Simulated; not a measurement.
# Is this TiH3 structure a true minimum?

Computed with DFT PBE, scalar-relativistic, plane waves, PAW. Plane waves to 420 eV, a k mesh through Γ of 16×16×16 on the computed 4-atom cell and Gaussian smearing (0.10 eV); no spin polarisation.

The cell below (4 atoms, Pm-3m (No. 221)) is relaxed within its symmetry. It is a trial structure, and others of TiH3 can lie lower.

```
CELL_PARAMETERS angstrom
2.88296 0.00000 0.00000
0.00000 2.88296 0.00000
0.00000 0.00000 2.88296
ATOMIC_POSITIONS crystal
Ti 0.00000 0.00000 0.00000
H 0.00000 0.50000 0.50000
H 0.50000 0.00000 0.50000
H 0.50000 0.50000 0.00000
```

For the test a repeat of it with 8 atoms was strained at random by about 1.5 %, the atoms were moved at random (σ = 0.10 Å), and all was relaxed without symmetry on a coarse k mesh with 0.1 eV smearing.

The k mesh leaves about 4 meV/atom of noise in metals.

(1) What happens?

Results:

(1) It returns to Pm-3m (No. 221), within 1 meV/atom of the start's energy. No instability shows in this cell, though one random start can't exclude a very soft mode.

Cost: 3 runs of about 1.4 core-minutes in all, on Intel Xeon Platinum 8488C (Sapphire Rapids) (shared hosts).